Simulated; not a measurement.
The calculation used DFT PBE, scalar-relativistic, plane waves, PAW. Settings: cutoff 420 eV, Γ-centred meshes spaced at most about 0.3 Å⁻¹ (2π included), Gaussian smearing. No spin polarisation.

Temperature and zero-point effects are left out.

Two relaxed structures of Y3ScO6:

A.

```
Y Sc O
1.0
     3.61067    0.00000    0.00000
    -1.80534    3.12694    0.00000
     0.00000    0.00000   11.64246
Y Sc O
3 1 6
Direct
  0.66667 0.33333 0.37166
  0.66667 0.33333 0.88841
  0.33333 0.66667 0.62852
  0.33333 0.66667 0.13114
  0.66667 0.33333 0.16712
  0.66667 0.33333 0.67690
  0.33333 0.66667 0.31121
  0.33333 0.66667 0.82700
  0.00000 0.00000 0.00641
  0.00000 0.00000 0.49164
```

B.

```
Y Sc O
1.0
     2.84748    1.64399    4.97490
    -2.84748    1.64399    4.97490
     0.00000   -3.28798    4.97490
Y Sc O
3 1 6
Direct
  0.14125 0.14125 0.14125
  0.35877 0.35877 0.35877
  0.86118 0.86118 0.86118
  0.64638 0.64638 0.64638
  0.27588 0.93545 0.53977
  0.02962 0.45708 0.75463
  0.45708 0.75463 0.02962
  0.53977 0.27588 0.93545
  0.93545 0.53977 0.27588
  0.75463 0.02962 0.45708
```

**Question.** Which is lower in energy, and by how much?

**Answer.** B is lower, by 52 meV/atom. A has space group P3m1 (No. 156), 13.1 Å³/atom and a gap of 3.62 eV on its mesh; B has Y and Sc ordered on corundum sites, space group R3 (No. 146), 14.0 Å³/atom and a gap of 4.60 eV. Counting O atoms around Sc and Y (those within 1.25 times the shortest such distance or 1.15 times the sum of covalent radii; a plus sign parts nearer from farther groups; a slash parts the counts of unlike sites), A has Y 3+4/4+3/7, Sc 4+3 and B has Y 6, Sc 6. The lower one is the more open, so pressure narrows the difference. Both come from invented guesses. Shaken at random and relaxed again, A falls into a cell with space group R3m (No. 160), 29 meV/atom lower, so it is a saddle point or a shallow minimum. Shaken at random and relaxed again, B came back. Checks on B: no imaginary mode on a 2×2×2 q mesh.

Kohn–Sham gaps at this level usually fall short of measured ones.
